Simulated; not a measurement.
Structure: an ordered 4-atom cell of AlGaP2 on the zincblende lattice (P-4m2), at its r2SCAN minimum. The symmetry is P-4m2 (No. 115, tetragonal); a = 3.868 Å, c = 5.459 Å in the conventional setting, 20.42 Å³ an atom. Al has 4 P at 2.37 Å; P has 2 Al at 2.37 Å and 2 Ga at 2.37 Å; Ga has 4 P at 2.37 Å.

```
CELL_PARAMETERS angstrom
3.86789 0.00000 0.00000
0.00000 3.86789 0.00000
0.00000 0.00000 5.45868
ATOMIC_POSITIONS crystal
Al 0.00000 0.00000 0.00000
P 0.00000 0.50000 0.24981
Ga 0.50000 0.50000 0.50000
P 0.50000 0.00000 0.75019
```

4 runs of a PAW code on this cell differ in the functional (and in the settings that go with it). Levels are in eV from each run's valence top; v1 is the last filled band, c1 the first empty one.

Run A, mean stress +1.9 GPa (compression positive):

| point | v4 | v3 | v2 | v1 | c1 | c2 |
| --- | --- | --- | --- | --- | --- | --- |
| Γ | -2.38 | -0.04 | 0.00 | 0.00 | 1.69 | 1.85 |
| X | -3.09 | -3.06 | -1.03 | -1.00 | 3.38 | 3.54 |
| M | -2.39 | -2.37 | -2.37 | -2.34 | 1.63 | 1.63 |
| Z | -1.60 | -1.60 | -1.34 | -1.34 | 2.31 | 2.68 |
| R | -0.98 | -0.97 | -0.89 | -0.87 | 1.74 | 2.74 |
| A | -3.44 | -3.23 | -3.08 | -3.08 | 4.50 | 4.50 |

Run B, mean stress +0.2 GPa (compression positive):

| point | v4 | v3 | v2 | v1 | c1 | c2 |
| --- | --- | --- | --- | --- | --- | --- |
| Γ | -2.65 | 0.00 | 0.00 | 0.00 | 3.04 | 3.37 |
| X | -3.41 | -3.36 | -1.17 | -1.09 | 5.00 | 5.12 |
| M | -2.61 | -2.61 | -2.61 | -2.60 | 2.97 | 2.97 |
| Z | -1.78 | -1.78 | -1.48 | -1.48 | 3.81 | 4.15 |
| R | -1.11 | -1.06 | -0.97 | -0.93 | 3.28 | 4.27 |
| A | -3.78 | -3.61 | -3.38 | -3.38 | 6.04 | 6.04 |

Run C, mean stress +0.4 GPa (compression positive):

| point | v4 | v3 | v2 | v1 | c1 | c2 |
| --- | --- | --- | --- | --- | --- | --- |
| Γ | -2.61 | -0.01 | 0.00 | 0.00 | 2.35 | 2.68 |
| X | -3.35 | -3.30 | -1.15 | -1.07 | 4.29 | 4.41 |
| M | -2.58 | -2.58 | -2.58 | -2.57 | 2.30 | 2.30 |
| Z | -1.75 | -1.75 | -1.45 | -1.45 | 3.11 | 3.46 |
| R | -1.09 | -1.05 | -0.96 | -0.93 | 2.60 | 3.58 |
| A | -3.72 | -3.55 | -3.33 | -3.33 | 5.32 | 5.32 |

Run D, mean stress 0.0 GPa (compression positive):

| point | v4 | v3 | v2 | v1 | c1 | c2 |
| --- | --- | --- | --- | --- | --- | --- |
| Γ | -2.48 | -0.04 | 0.00 | 0.00 | 1.98 | 2.19 |
| X | -3.19 | -3.15 | -1.08 | -1.04 | 3.75 | 3.95 |
| M | -2.49 | -2.47 | -2.47 | -2.44 | 1.92 | 1.92 |
| Z | -1.67 | -1.67 | -1.39 | -1.39 | 2.62 | 3.00 |
| R | -1.02 | -1.01 | -0.93 | -0.91 | 2.13 | 3.23 |
| A | -3.57 | -3.36 | -3.18 | -3.18 | 4.86 | 4.86 |

Question: Match the runs to PBE, r2SCAN, HSE06, PBE0.

Answer: A is PBE, B is PBE0, C is HSE06, D is r2SCAN. In order of the gap: PBE 1.61, r2SCAN 1.89, HSE06 2.29, PBE0 2.97 eV.

(Calculated; spin-unpolarised; the phase may be known or hypothetical.)

The program warns that its thresholds are loose for a hybrid's stress.

The meshes of the hybrids are coarse, so their gaps aren't converged to the digits shown.

Wall time of the runs with 4 atoms in the input: PBE band structure, 8.2 s; r2SCAN single point, 11 s; PBE relaxation, 18 s; r2SCAN relaxation, 26 s; PBE0 single point, 67 s; HSE06 single point, 72 s. They ran on 2 threads (processor not recorded). Launch command: `dft run input.yaml --threads 2 --pin off --max-ram 2211MiB --backend cpu --events-out ev --progress --plain --runs-dir out`. The times give a sense of scale, and aren't a controlled comparison. The program was a development build.
